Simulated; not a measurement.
TiSe:

```
CELL_PARAMETERS angstrom
3.40340 0.00000 0.00000
0.00000 3.40340 0.00000
0.00000 0.00000 3.40340
ATOMIC_POSITIONS crystal
Ti 0.00000 0.00000 0.00000
Se 0.50000 0.50000 0.50000
```

The cell comes from a database or a generator and needn't be the stable form of this composition.

Program: an electronic-structure code. Alike in all runs: task single point; potentials or basis all-electron LAPW, scalar-relativistic; cell as given.

**Question.** Order these runs on this cell by their band gap on the k mesh, lowest first.
A. level PBE; spin off; k mesh 5 × 5 × 5; cutoff (eV) 181; smearing fermi-dirac 0.03 eV; basis error allowed 0.002 eV/atom; mesh quality coarse
B. level PBEsol+U; spin collinear, ferromagnetic start; U Ti d U = 8 eV; k mesh 6 × 6 × 6; cutoff (eV) 197; smearing gaussian 0.05 eV; basis error allowed 0.001 eV/atom; mesh quality not flagged
C. level PBEsol+U; spin collinear, random start; U Ti d U = 4 eV; k mesh 6 × 6 × 6; cutoff (eV) 197; smearing gaussian 0.05 eV; basis error allowed 0.001 eV/atom; mesh quality not flagged

**Answer.** A (metal), C (0.26 eV), B (0.47 eV).

Caveats: some runs use coarse meshes; U is the effective U less J, on atomic orbitals that reach past the spheres (some runs); the k mesh is thin for a metal, which can move the energy by tens of meV per atom (some runs).

A k mesh can miss the band edges, odd and even meshes differently.

Wall times with 2 atoms in the input: PBE single point, 2.8 s on one thread of Arm Neoverse V1; PBEsol+U single point (2 runs), 68 to 74 s each on one thread of Arm Neoverse N1. Launch command: `dft run input.yaml --threads 1 --pin off --max-ram 3072MiB --backend cpu --events-out ev --progress --plain --runs-dir out`. This isn't a like-for-like benchmark. The hosts were shared, so the times are rough. The program was a development build.
